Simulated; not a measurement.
**ZnW2: from a trial structure to a relaxed crystal**

All numbers below come from an electronic-structure code, DFT r2SCAN, scalar-relativistic, plane waves, PAW. Cutoff 500 eV, Γ-centred k mesh, Gaussian smearing, no spin polarisation in the final step.

The start puts ZnW2 on the beta-cristobalite structure type (Fd-3m, No. 227), with Zn in place of Si, W in place of O, at a guessed volume.

```yaml
crystal:
  lattice:
    - [0.00000, 3.96027, 3.96027]
    - [3.96027, 0.00000, 3.96027]
    - [3.96027, 3.96027, 0.00000]
  atoms:
    - { symbol: Zn, position: [0.50000, 0.50000, 0.50000] }
    - { symbol: Zn, position: [0.75000, 0.75000, 0.75000] }
    - { symbol: W, position: [0.62500, 0.62500, 0.62500] }
    - { symbol: W, position: [0.12500, 0.62500, 0.62500] }
    - { symbol: W, position: [0.62500, 0.62500, 0.12500] }
    - { symbol: W, position: [0.62500, 0.12500, 0.62500] }
```

Cell and atoms relax at zero pressure; the relaxation can't lower the symmetry of the start. After a coarse first stage the cell is made exact in the group found at 0.06 Å.

The zero of energy is the elements' standard structures at the same level; no fitted shifts are applied.

Task: Describe the relaxed structure.

Result: It keeps Fd-3m (No. 227). The result has the beta-cristobalite structure. Conventional cell: a = 10.550 Å. Zn is coordinated by 4 W at 2.28 Å; W is coordinated by 2 Zn at 2.28 Å.

Space group Fd-3m:1 (No. 227). a = 10.550 Å, b = 10.550 Å, c = 10.550 Å, α = 90.00°, β = 90.00°, γ = 90.00°
```tsv
atom	site	symmetry	x	y	z
Zn	8a	-43m	0.5000	0.0000	0.5000
W	16c	.-3m	0.1250	0.1250	0.1250
```

Task: What are its volume, energy, density and gap?

Result: The volume per atom is 48.93 Å³. The density is 4.90 g/cm³, the energy over the elements is 5.46 eV/atom and the gap on the 6×6×6 mesh is 0 eV (a metal).

The final run used a 6×6×6 mesh on its 6-atom cell and 0.10 eV smearing. The k mesh leaves about 4 meV/atom of noise in metals. Spin–orbit coupling is left out. A structure relaxed within its symmetry needn't be a true minimum. The steps took of the order of 3 core-minutes in all.